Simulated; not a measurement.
Method: DFT PBE, scalar-relativistic, plane waves, PAW. All cells share a 420 eV cutoff and Γ-centred k meshes spaced at most about 0.3 Å⁻¹ (about 0.25 or finer for metals, 2π included). No spin polarisation in the final relaxations.

Each of these unrelaxed guesses is relaxed in cell and atoms within its symmetry. A guess keeps its type if space group and coordination stay and the shape of the cell changes little (axis ratios within about 15 %, angles within 6°); the volume may change.

1. Zn4Se3S

```
CELL_PARAMETERS angstrom
3.89040 0.00000 0.00000
-1.94520 3.36918 0.00000
0.00000 0.00000 12.74171
ATOMIC_POSITIONS crystal
Zn 0.00000 0.00000 0.00000
Zn 0.00000 0.00000 0.50000
Zn 0.33333 0.66667 0.25000
Zn 0.66667 0.33333 0.75000
Se 0.00000 0.00000 0.68750
Se 0.33333 0.66667 0.43750
Se 0.66667 0.33333 0.93750
S 0.00000 0.00000 0.18750
```

2. MoWSe4 (collinear spin from parallel moments)

```
CELL_PARAMETERS angstrom
2.57425 0.00000 0.00000
0.00000 12.92434 0.00000
0.00000 0.00000 4.45873
ATOMIC_POSITIONS crystal
Mo 0.50000 0.00000 0.50000
W 0.00000 0.00000 0.00000
Se 0.00000 0.09979 0.66667
Se 0.50000 0.09979 0.16667
Se 0.00000 0.90021 0.66667
Se 0.50000 0.90021 0.16667
```

3. SiTe2

```
CELL_PARAMETERS angstrom
0.00000 3.51531 3.51531
3.51531 0.00000 3.51531
3.51531 3.51531 0.00000
ATOMIC_POSITIONS crystal
Si 0.75000 0.75000 0.75000
Te 0.25000 0.25000 0.25000
Te 0.50000 0.50000 0.50000
```

Task: Which guesses survive the relaxation?

Result: Guesses 1 and 3 keep their type. Symmetry leaves only the cell edge free in guess 3, so these can't change.

| guess | kept | start group | end group | V start (Å³/atom) | V end | b/a and c/a, end over start | nearest neighbours start | nearest neighbours end |
| --- | --- | --- | --- | --- | --- | --- | --- | --- |
| 1 | yes | P3m1 | P3m1 | 20.9 | 22.7 | 1.00, 1.00 | S 4, Se 4, Zn 4 | S 4, Se 4, Zn 4 |
| 2 | no | Pmm2 | Pmm2 | 24.7 | 26.0 | 0.49, 1.00 | Mo 6, Se 3, W 6 | Mo 6, Se 3, W 6 |
| 3 | yes | F-43m | F-43m | 29.0 | 30.5 | 1.00, 1.00 | Si 4, Te 4/8 | Si 4, Te 4/8 |

Neighbours count within 15 % of an atom's shortest distance; end groups are read at 0.02 Å (0.05 Å in metals).

Weakly bound directions are ill-defined at this level, which has no dispersion term (MoWSe4 Pmm2). Spin–orbit coupling, which can matter for Te and W, is left out. Cells relaxed within their symmetry can be saddle points.

In counts of neighbours, a slash parts the counts of unlike sites.

Time and hardware: 3 of the runs behind this (PBE cell relaxation; inputs of 3 to 8 atoms) took 82 s to 15 min of wall time each, on one thread of various AMD EPYC and Intel Xeon processors. Launch command: `dft run input.yaml --threads 1 --pin off --max-ram 2560MiB --backend cpu --events-out ev --progress --plain --runs-dir out`. The hosts were shared, so the times are rough. The program was a development build.
